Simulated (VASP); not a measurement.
Crystal: Na3N.

```
Na N
1.0
     4.61270    0.00000    0.00000
    -2.30635    3.99472    0.00000
     0.00000    0.00000    3.49620
Na N
3 1
Direct
  0.50000 0.00000 0.50000
  0.00000 0.50000 0.50000
  0.50000 0.50000 0.50000
  0.00000 0.00000 0.00000
```

The cell was built by a generator and needn't be a form met in nature.

The cell isn't the ideal one: random cell by space group and Wyckoff sites (P6/mmm, No. 191).

| Property | Result |
| --- | --- |
| Program | VASP 6.6.1 |
| Task | relaxation of cell and atoms |
| Functional | PBE |
| Potentials or basis | VASP PAW PBE potentials, release 64 (Na_pv, N) |
| Cutoff | 600 eV |
| k mesh | 6 × 6 × 6 |
| Occupations | gaussian, width 0.1 eV |
| Spin | no spin polarisation |

At the start: pressure 3.8 GPa; volume 16.11 Å³/atom.

Question: Where does the relaxation end?

Answer: Over 5 steps the energy falls by 197.6 meV/atom and the volume is 19.14 Å³/atom (+18.8 %); space group P6/mmm (No. 191, to 0.05 Å).

The path:
```tsv
step	energy change (eV)	largest force (eV/Å)	pressure (GPa)	volume (Å³)
1	0.0000	0.0000	3.81	64.42
2	-0.5085	0.0000	2.34	67.84
3	-0.7801	0.0000	1.01	72.72
4	-0.7885	0.0000	0.44	74.41
5	-0.7905	0.0000	-0.20	76.55
```

Final structure:
```xyz
4
Lattice="5.3273 0.0000 0.0000 -2.6637 4.6136 0.0000 0.0000 0.0000 3.1146" Properties=species:S:1:pos:R:3 pbc="T T T"
Na    2.6637    0.0000    1.5573
Na   -1.3318    2.3068    1.5573
Na    1.3318    2.3068    1.5573
N     0.0000    0.0000    0.0000
```

Caveat: the volume moved by over 15 % at a fixed basis, so the end points are rough.

Time and hardware: the PBE cell relaxation behind this (4 atoms in its input) needed 2.3 min of wall time on one MPI rank of AMD EPYC 7R13 (Zen 3). The command was `mpirun -np 1 vasp_std > vasp.out`. The host was shared, so the time is rough.
